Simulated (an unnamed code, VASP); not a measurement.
# NiO: VASP beside the unnamed code

```
Ni O
1.0
     1.47052    0.84900    2.40133
    -1.47052    0.84900    2.40133
     0.00000   -1.69801    2.40133
Ni O
1 1
Direct
  0.00000 0.00000 0.00000
  0.50000 0.50000 0.50000
```

Alike in both runs: functional PBE; k mesh 14 × 14 × 14; occupations gaussian, width 0.05 eV; no spin polarisation.

The unnamed code relaxed the structure, and its values are those at the end. VASP's run is a single point on that final structure, the one shown.

|  | VASP | unnamed code |
| --- | --- | --- |
| version | VASP 6.6.1 | unnamed code |
| potentials or method | VASP PAW PBE potentials, release 64 (Ni, O) | scalar-relativistic, plane waves, PAW |
| plane-wave cutoff (eV) | 520 | 420 |
| valence electrons in the cell | 16 | 24 |

|  | VASP | unnamed code | unnamed code less VASP |
| --- | --- | --- | --- |
| gap on the k mesh at the Fermi level (eV) | none | none | - |
| pressure (GPa) | 0.2 | 0.0 | -0.21 |

A gap of «none» marks a metal or a gap that the smearing closes. The two sets of potentials don't hold the same shells in valence.

Caveats: the run has no spin polarisation; semilocal functionals often make such compounds metallic where correlation or magnetic order opens a gap, which also shifts bond lengths. Spin polarisation is off, so any magnetic state and its effect on volume and gap are missing.

Time and hardware:

- unnamed code: 35 s of wall time on 1 thread of an Intel Xeon Platinum 8488C (Sapphire Rapids), started by `dft run input.yaml --threads 1 --pin off --max-ram 2560MiB --backend cpu --events-out ev --progress --plain --runs-dir out`.

Each run was timed once on a shared host, so it is rough. The unnamed code's time covers its whole relaxation, of 9 steps. The unnamed code was a development build.
